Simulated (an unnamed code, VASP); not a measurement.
ZnSe in VASP and in the unnamed code

```xyz
2
Lattice="0.0461 2.8164 2.8164 2.8164 0.0461 2.8164 2.8164 2.8164 0.0461" Properties=species:S:1:pos:R:3 pbc="T T T"
Zn    0.0080    0.0080    0.0080
Se    1.4118    1.4118    1.4118
```

Change from the starting cell: strained cell.

Alike in both runs: functional LDA; k mesh 9 × 9 × 9; occupations gaussian, width 0.02 eV; no spin polarisation.

The unnamed code relaxed the structure, and its values are those at the end. VASP's run is a single point on that final structure, the one shown.

```csv
,VASP,unnamed code
version,VASP 6.6.1,unnamed code
potentials or method,"VASP PAW LDA potentials, release 64 (Zn, Se)","scalar-relativistic, plane waves, PAW"
plane-wave cutoff (eV),520,420
valence electrons in the cell,18,28
```

```tsv
	VASP	unnamed code	unnamed code less VASP
gap on the k mesh at the Fermi level (eV)	1.18	1.15	-0.039
least direct gap on the mesh (eV)	1.18	1.15	-0.039
pressure (GPa)	-0.4	-0.7	-0.36
```

The two sets of potentials don't hold the same shells in valence. The unnamed code warned: «stress_scf_threshold_loose».

How long it took:

- unnamed code: 2.3 s of wall time on 4 threads of an Intel Xeon Platinum 8488C (Sapphire Rapids), started by `dft run input.yaml --threads 4 --pin off --max-ram 8192MiB --backend cpu --events-out ev --progress --plain --runs-dir out`.

Each time is that of a single run on a host shared with other jobs, which can slow it. The unnamed code's time covers its whole relaxation, of 2 steps. The unnamed code was a development build.
